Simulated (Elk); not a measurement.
Eigenvalues along a path: a virtual crystal with nuclear charges 46.91, 48.09

```
cell (Å)
  3.3077 0.0000 0.0000
  0.0000 3.3077 0.0000
  0.0000 0.0000 3.3077
atom  nuclear charge  fractional position
  1  46.91  0.0000 0.0000 0.0000
  2  48.09  0.5000 0.5000 0.5000
```

The cell is a prototype at a set volume, not relaxed; it needn't be the stable phase.

Computed with Elk 11.2.3 (with local patches); functional LDA, with spin–orbit coupling. Settings: a Γ-centred 10×10×10 k mesh, Fermi–Dirac smearing of 0.054 eV, R·Kmax = 7.5, lmax = 8, sphere radii Z=46.91 2.40, Z=48.09 2.40 bohr, no spin polarisation. Methods: all-electron APW+lo with Dirac cores.

This run: nuclear charges 46.91 and 48.09.

Fractional nuclear charges stand for the mean of neighbouring elements (virtual-crystal approximation).

Elk's basis wasn't converged run by run.

Path points, in fractions of the reciprocal vectors: Γ (0.000, 0.000, 0.000), X (0.000, 0.500, 0.000), M (0.500, 0.500, 0.000), R (0.500, 0.500, 0.500). The distance column jumps between branches of the path. Levels in eV from the Fermi level; bands 15 to 50, counted from the lowest band of the run. The gap is zero.

```
# k(1/Å) point b15 b16 b17 b18 b19 b20 b21 b22 b23 b24 b25 b26 b27 b28 b29 b30 b31 b32 b33 b34 b35 b36 b37 b38 b39 b40 b41 b42 b43 b44 b45 b46 b47 b48 b49 b50
0.000 Γ -10.03 -10.03 -10.03 -10.03 -9.18 -9.18 -9.18 -9.18 -9.11 -9.11 -8.89 -8.89 -5.14 -5.14 -5.14 -5.14 -4.18 -4.18 -4.18 -4.18 -3.88 -3.88 4.45 4.45 5.11 5.11 5.11 5.11 9.57 9.57 10.99 10.99 10.99 10.99 17.29 17.29
0.190 - -10.01 -10.01 -9.99 -9.99 -9.19 -9.19 -9.18 -9.18 -8.95 -8.95 -8.90 -8.90 -5.16 -5.16 -5.13 -5.13 -4.26 -4.26 -4.22 -4.22 -3.94 -3.94 3.69 3.69 5.01 5.01 5.40 5.40 10.00 10.00 11.02 11.02 11.96 11.96 16.60 16.60
0.380 - -9.97 -9.97 -9.90 -9.90 -9.19 -9.19 -9.16 -9.16 -8.91 -8.91 -8.48 -8.48 -5.23 -5.23 -5.06 -5.06 -4.41 -4.41 -4.33 -4.33 -4.05 -4.05 1.67 1.67 5.77 5.77 6.21 6.21 10.20 10.20 11.10 11.10 14.58 14.58 15.37 15.37
0.570 - -9.93 -9.93 -9.82 -9.82 -9.16 -9.16 -9.15 -9.15 -8.91 -8.91 -7.70 -7.70 -5.31 -5.31 -5.03 -5.03 -4.57 -4.57 -4.51 -4.51 -4.13 -4.13 -0.36 -0.36 6.98 6.98 7.44 7.44 10.41 10.41 11.24 11.24 14.17 14.17 14.27 14.27
0.760 - -9.89 -9.89 -9.77 -9.77 -9.15 -9.15 -9.12 -9.12 -8.89 -8.89 -6.74 -6.74 -5.38 -5.38 -5.05 -5.05 -4.70 -4.70 -4.66 -4.66 -4.19 -4.19 -2.01 -2.01 8.51 8.51 8.98 8.98 10.84 10.84 11.42 11.42 12.22 12.22 12.72 12.72
0.950 X -9.88 -9.88 -9.76 -9.76 -9.15 -9.15 -9.10 -9.10 -8.89 -8.89 -6.10 -6.10 -5.41 -5.41 -5.00 -5.00 -4.96 -4.96 -4.71 -4.71 -4.21 -4.21 -2.73 -2.73 10.02 10.02 10.54 10.54 10.57 10.57 11.01 11.01 11.51 11.51 11.53 11.53
1.140 - -9.87 -9.87 -9.77 -9.77 -9.18 -9.18 -9.10 -9.10 -8.94 -8.94 -5.92 -5.92 -5.44 -5.44 -5.28 -5.28 -4.77 -4.77 -4.36 -4.36 -4.18 -4.18 -2.69 -2.69 8.21 8.21 8.80 8.80 10.37 10.37 10.96 10.96 11.54 11.54 12.45 12.45
1.330 - -9.87 -9.87 -9.83 -9.83 -9.23 -9.23 -9.11 -9.11 -9.00 -9.00 -5.77 -5.77 -5.46 -5.46 -5.10 -5.10 -4.61 -4.61 -4.22 -4.22 -3.64 -3.64 -2.57 -2.57 5.88 5.88 6.46 6.46 10.54 10.54 11.36 11.36 11.64 11.64 12.37 12.37
1.520 - -9.94 -9.94 -9.90 -9.90 -9.28 -9.28 -9.22 -9.22 -8.89 -8.89 -5.95 -5.95 -5.12 -5.12 -4.63 -4.63 -4.43 -4.43 -4.16 -4.16 -2.89 -2.89 -2.33 -2.33 3.80 3.80 4.34 4.34 10.80 10.80 11.70 11.70 12.00 12.00 12.20 12.20
1.710 - -10.04 -10.04 -9.93 -9.93 -9.32 -9.32 -9.30 -9.30 -8.75 -8.75 -6.03 -6.03 -4.96 -4.96 -4.29 -4.29 -4.26 -4.26 -3.93 -3.93 -2.08 -2.08 -1.92 -1.92 2.13 2.13 2.64 2.64 11.03 11.03 11.82 11.82 11.96 11.96 12.71 12.71
1.900 M -10.08 -10.08 -9.94 -9.94 -9.34 -9.34 -9.33 -9.33 -8.70 -8.70 -6.04 -6.04 -4.90 -4.90 -4.24 -4.24 -4.21 -4.21 -3.76 -3.76 -1.63 -1.63 -1.60 -1.60 1.37 1.37 1.87 1.87 11.13 11.13 11.84 11.84 11.92 11.92 13.03 13.03
2.123 - -10.02 -10.02 -9.92 -9.92 -9.31 -9.31 -9.29 -9.29 -8.77 -8.77 -6.03 -6.03 -4.97 -4.97 -4.33 -4.33 -4.25 -4.25 -3.96 -3.96 -2.85 -2.85 -1.11 -1.11 1.65 1.65 3.34 3.34 10.82 10.82 11.69 11.69 12.12 12.12 12.89 12.89
2.347 - -9.91 -9.91 -9.89 -9.89 -9.26 -9.26 -9.19 -9.19 -8.94 -8.94 -6.21 -6.21 -5.16 -5.16 -4.68 -4.68 -4.40 -4.40 -4.18 -4.18 -4.12 -4.12 0.01 0.01 1.88 1.88 6.28 6.28 9.47 9.47 11.31 11.31 12.91 12.91 13.74 13.74
2.571 - -9.90 -9.90 -9.82 -9.82 -9.22 -9.22 -9.18 -9.18 -9.01 -9.01 -7.15 -7.15 -5.20 -5.20 -4.99 -4.99 -4.60 -4.60 -4.44 -4.44 -4.13 -4.13 1.41 1.41 2.33 2.33 7.81 7.81 9.57 9.57 11.02 11.02 14.18 14.18 15.39 15.39
2.795 - -9.94 -9.94 -9.87 -9.87 -9.21 -9.21 -9.18 -9.18 -8.95 -8.95 -8.19 -8.19 -5.17 -5.17 -5.07 -5.07 -4.51 -4.51 -4.36 -4.36 -4.07 -4.07 2.86 2.86 3.15 3.15 6.34 6.34 10.69 10.69 13.12 13.12 13.61 13.61 14.07 14.07
3.019 - -10.00 -10.00 -9.98 -9.98 -9.20 -9.20 -9.18 -9.18 -8.93 -8.93 -8.86 -8.86 -5.15 -5.15 -5.12 -5.12 -4.29 -4.29 -4.23 -4.23 -3.95 -3.95 3.99 3.99 4.40 4.40 5.34 5.34 10.34 10.34 11.54 11.54 11.78 11.78 16.16 16.16
3.243 Γ -10.03 -10.03 -10.03 -10.03 -9.18 -9.18 -9.18 -9.18 -9.11 -9.11 -8.89 -8.89 -5.14 -5.14 -5.14 -5.14 -4.18 -4.18 -4.18 -4.18 -3.88 -3.88 4.45 4.45 5.11 5.11 5.11 5.11 9.57 9.57 10.99 10.99 10.99 10.99 17.29 17.29
3.478 - -9.99 -9.99 -9.98 -9.98 -9.19 -9.19 -9.19 -9.19 -8.94 -8.94 -8.83 -8.83 -5.14 -5.14 -5.14 -5.14 -4.30 -4.30 -4.22 -4.22 -3.96 -3.96 4.14 4.14 4.64 4.64 4.76 4.76 10.76 10.76 11.59 11.59 11.62 11.62 16.35 16.35
3.713 - -9.91 -9.91 -9.88 -9.88 -9.21 -9.21 -9.19 -9.19 -8.99 -8.99 -8.11 -8.11 -5.12 -5.12 -5.10 -5.10 -4.52 -4.52 -4.31 -4.31 -4.15 -4.15 3.55 3.55 3.85 3.85 4.00 4.00 13.04 13.04 13.16 13.16 13.38 13.38 14.01 14.01
3.948 - -9.83 -9.83 -9.82 -9.82 -9.19 -9.19 -9.15 -9.15 -9.12 -9.12 -7.11 -7.11 -5.09 -5.09 -4.90 -4.90 -4.56 -4.56 -4.39 -4.39 -4.25 -4.25 3.00 3.00 3.24 3.24 3.27 3.27 11.25 11.25 11.72 11.72 11.74 11.74 15.32 15.32
4.183 - -9.86 -9.86 -9.82 -9.82 -9.27 -9.27 -9.07 -9.07 -9.04 -9.04 -6.32 -6.32 -5.20 -5.20 -4.86 -4.86 -4.51 -4.51 -4.29 -4.29 -3.35 -3.35 2.63 2.63 2.82 2.82 2.87 2.87 8.41 8.41 9.28 9.28 9.49 9.49 14.42 14.42
4.418 - -9.91 -9.91 -9.86 -9.86 -9.37 -9.37 -8.90 -8.90 -8.88 -8.88 -5.95 -5.95 -5.46 -5.46 -5.23 -5.23 -4.14 -4.14 -4.05 -4.05 -1.42 -1.42 2.62 2.62 2.67 2.67 2.82 2.82 6.14 6.14 7.25 7.25 7.48 7.48 10.90 10.90
4.653 - -9.92 -9.92 -9.90 -9.90 -9.42 -9.42 -8.75 -8.75 -8.75 -8.75 -5.83 -5.83 -5.72 -5.72 -5.53 -5.53 -3.88 -3.88 -3.86 -3.86 0.99 0.99 2.53 2.53 3.15 3.15 3.33 3.33 4.77 4.77 5.53 5.53 5.75 5.75 7.42 7.42
4.888 R -9.91 -9.91 -9.91 -9.91 -9.43 -9.43 -8.69 -8.69 -8.69 -8.69 -5.83 -5.83 -5.83 -5.83 -5.61 -5.61 -3.78 -3.78 -3.78 -3.78 2.04 2.04 3.93 3.93 4.14 4.14 4.25 4.25 4.25 4.25 4.37 4.37 4.42 4.42 4.42 4.42
5.112 - -9.92 -9.92 -9.90 -9.90 -9.42 -9.42 -8.77 -8.77 -8.72 -8.72 -5.82 -5.82 -5.73 -5.73 -5.53 -5.53 -3.90 -3.90 -3.82 -3.82 1.42 1.42 1.89 1.89 3.10 3.10 4.42 4.42 4.46 4.46 4.57 4.57 6.55 6.55 6.92 6.92
5.336 - -9.93 -9.93 -9.86 -9.86 -9.38 -9.38 -8.95 -8.95 -8.81 -8.81 -5.84 -5.84 -5.51 -5.51 -5.28 -5.28 -4.18 -4.18 -3.95 -3.95 -0.21 -0.21 -0.08 -0.08 3.70 3.70 4.94 4.94 5.10 5.10 5.26 5.26 9.20 9.20 9.84 9.84
5.559 - -9.92 -9.92 -9.82 -9.82 -9.30 -9.30 -9.10 -9.10 -8.93 -8.93 -5.83 -5.83 -5.33 -5.33 -5.02 -5.02 -4.57 -4.57 -4.13 -4.13 -1.77 -1.77 -1.54 -1.54 4.92 4.92 5.82 5.82 6.01 6.01 6.50 6.50 12.01 12.01 12.86 12.86
5.783 - -9.87 -9.87 -9.80 -9.80 -9.25 -9.25 -9.10 -9.10 -9.04 -9.04 -5.73 -5.73 -5.42 -5.42 -5.03 -5.03 -4.88 -4.88 -4.24 -4.24 -3.09 -3.09 -2.37 -2.37 6.55 6.55 7.14 7.14 7.33 7.33 8.03 8.03 14.17 14.17 15.04 15.04
6.007 - -9.86 -9.86 -9.77 -9.77 -9.19 -9.19 -9.10 -9.10 -8.96 -8.96 -5.87 -5.87 -5.46 -5.46 -5.27 -5.27 -4.84 -4.84 -4.29 -4.29 -4.08 -4.08 -2.67 -2.67 8.47 8.47 8.86 8.86 9.04 9.04 9.71 9.71 13.15 13.15 13.34 13.34
6.231 X -9.88 -9.88 -9.76 -9.76 -9.15 -9.15 -9.10 -9.10 -8.89 -8.89 -6.10 -6.10 -5.41 -5.41 -5.00 -5.00 -4.96 -4.96 -4.71 -4.71 -4.21 -4.21 -2.73 -2.73 10.02 10.02 10.54 10.54 10.57 10.57 11.01 11.01 11.51 11.51 11.53 11.53
7.574 R -9.91 -9.91 -9.91 -9.91 -9.43 -9.43 -8.69 -8.69 -8.69 -8.69 -5.83 -5.83 -5.83 -5.83 -5.61 -5.61 -3.78 -3.78 -3.78 -3.78 2.04 2.04 3.93 3.93 4.14 4.14 4.25 4.25 4.25 4.25 4.37 4.37 4.42 4.42 4.42 4.42
7.812 - -9.93 -9.93 -9.90 -9.90 -9.42 -9.42 -8.81 -8.81 -8.69 -8.69 -5.84 -5.84 -5.70 -5.70 -5.51 -5.51 -3.94 -3.94 -3.79 -3.79 1.78 1.78 2.20 2.20 2.22 2.22 2.96 2.96 5.23 5.23 6.17 6.17 6.44 6.44 6.47 6.47
8.049 - -9.98 -9.98 -9.88 -9.88 -9.40 -9.40 -9.07 -9.07 -8.70 -8.70 -5.92 -5.92 -5.31 -5.31 -5.12 -5.12 -4.29 -4.29 -3.79 -3.79 0.43 0.43 0.44 0.44 1.51 1.51 2.26 2.26 7.24 7.24 8.56 8.56 8.70 8.70 8.84 8.84
8.287 - -10.04 -10.04 -9.90 -9.90 -9.36 -9.36 -9.27 -9.27 -8.70 -8.70 -6.01 -6.01 -4.91 -4.91 -4.55 -4.55 -4.45 -4.45 -3.78 -3.78 -0.98 -0.98 -0.97 -0.97 1.40 1.40 1.96 1.96 9.66 9.66 10.74 10.74 10.81 10.81 11.46 11.46
8.524 M -10.08 -10.08 -9.94 -9.94 -9.34 -9.34 -9.33 -9.33 -8.70 -8.70 -6.04 -6.04 -4.90 -4.90 -4.24 -4.24 -4.21 -4.21 -3.76 -3.76 -1.63 -1.63 -1.60 -1.60 1.37 1.37 1.87 1.87 11.13 11.13 11.84 11.84 11.92 11.92 13.03 13.03
```

The Elk run behind this (2 atoms in its input) took 3.4 min of wall time on one thread of Arm Neoverse N1. Command: `OMP_NUM_THREADS=1 elk`. The host was shared with other jobs.
